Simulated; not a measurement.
Molecular dynamics on a 2×2×1 supercell (16 atoms) of SrHfN₂ (ordering on wurtzite), relaxed with r2SCAN. Forces come from PBE: a Nosé-Hoover thermostat at fixed volume, 200 K, steps of 3 fs. Computed, non-magnetic; the trajectory is short and the cell small, so nothing here is a converged average. The structure comes from a prototype and may be hypothetical.

```yaml
crystal:
  lattice:
    - [7.365289841, 0.0, 0.0]
    - [-3.6826449205, 6.3785281086, 0.0]
    - [0.0, 0.0, 6.2117742813]
  atoms:
    - { symbol: Sr, position: [0.1666666667, 0.3333333333, -0.0121731984] }
    - { symbol: Hf, position: [0.3333333333, 0.1666666667, 0.513033367] }
    - { symbol: "N", position: [0.1666666667, 0.3333333333, 0.4293199658] }
    - { symbol: "N", position: [0.3333333333, 0.1666666667, 0.8198198656] }
    - { symbol: Sr, position: [0.1666666667, 0.8333333333, -0.0121731984] }
    - { symbol: Hf, position: [0.3333333333, 0.6666666667, 0.513033367] }
    - { symbol: "N", position: [0.1666666667, 0.8333333333, 0.4293199658] }
    - { symbol: "N", position: [0.3333333333, 0.6666666667, 0.8198198656] }
    - { symbol: Sr, position: [0.6666666667, 0.3333333333, -0.0121731984] }
    - { symbol: Hf, position: [0.8333333333, 0.1666666667, 0.513033367] }
    - { symbol: "N", position: [0.6666666667, 0.3333333333, 0.4293199658] }
    - { symbol: "N", position: [0.8333333333, 0.1666666667, 0.8198198656] }
    - { symbol: Sr, position: [0.6666666667, 0.8333333333, -0.0121731984] }
    - { symbol: Hf, position: [0.8333333333, 0.6666666667, 0.513033367] }
    - { symbol: "N", position: [0.6666666667, 0.8333333333, 0.4293199658] }
    - { symbol: "N", position: [0.8333333333, 0.6666666667, 0.8198198656] }
kpoints:
  mp_grid: { grid: [3, 3, 3] }
hamiltonian:
  xc: pbe
scf:
  occupations: { method: fermi_dirac, width: 0.02 }
md:
  ensemble: nvt_nose_hoover
  temperature: 200
  timestep: 3.0
  n_steps: 20
  initial_velocities: maxwell_boltzmann
  seed: 2500
```

Command: `dft run input.yaml --threads 4 --pin off --max-ram 3686MiB --backend cpu --events-out ev --progress --plain --runs-dir out`. Wall time 3.7 min on 4 threads of Arm Neoverse V2 (shared host); peak host memory 1.3 GiB.

```tsv
step	t (fs)	T (K)	free energy F from step 0 (meV/atom)	kinetic energy (meV/atom)	largest force (eV/Å)
0	0	200	0.0	24.2	0.37
1	3	194	0.7	23.5	0.47
2	6	173	3.4	20.9	0.69
3	9	141	7.3	17.1	1.06
4	12	109	11.3	13.2	1.28
5	15	83	14.4	10.1	1.33
6	18	71	15.9	8.6	1.21
7	21	72	15.8	8.8	1.05
8	24	83	14.5	10.1	0.96
9	27	97	12.8	11.8	0.90
10	30	108	11.5	13.1	1.12
11	33	115	10.8	13.9	1.41
12	36	118	10.6	14.3	1.56
13	39	119	10.6	14.4	1.48
14	42	118	10.9	14.3	1.20
15	45	111	11.8	13.5	0.87
16	48	98	13.6	11.9	0.89
17	51	81	15.8	9.8	1.05
18	54	65	18.0	7.9	1.23
19	57	56	19.2	6.8	1.35
20	60	58	19.1	7.0	1.38
```

The temperature starts at 200 K, is lowest at step 19 (56 K, 57 fs) and ends at 58 K. The thermostat hasn't had time to restore it. The atoms start on their lattice sites with kinetic energy alone, so much of it first passes into potential energy. By the last step the atoms have moved 0.07 Å in the root mean square, the drift of the whole cell taken out, 0.11 Å at most.

Positions (Å) and forces (eV/Å) at step 20:
```
Sr   0.020   2.074  -0.062    -0.116   0.588  -0.038
Hf   1.871   1.038   3.163    -0.481   0.861   0.384
N   -0.062   2.105   2.631     0.996   0.399  -0.005
N    1.795   1.053   5.087     0.523  -0.350  -0.284
Sr  -1.802   5.275  -0.047    -0.656   0.325   0.115
Hf  -0.051   4.257   3.220     0.764  -0.338  -0.049
N   -1.799   5.361   2.681    -0.645  -0.509  -0.041
N   -0.003   4.276   5.145     0.100  -0.506  -0.295
Sr   3.710   2.077  -0.137    -0.522   0.308   0.434
Hf   5.564   1.094   3.138    -1.074  -0.696   0.513
N    3.696   2.160   2.675    -0.058   0.011  -0.015
N    5.531   1.095   5.060     0.359   0.004  -0.275
Sr   1.829   5.381  -0.087    -0.031  -0.360   0.310
Hf   3.636   4.275   3.229     0.530  -0.262   0.557
N    1.819   5.266   2.715    -0.036   0.411  -0.211
N    3.634   4.245   5.196     0.348   0.112  -1.100
```
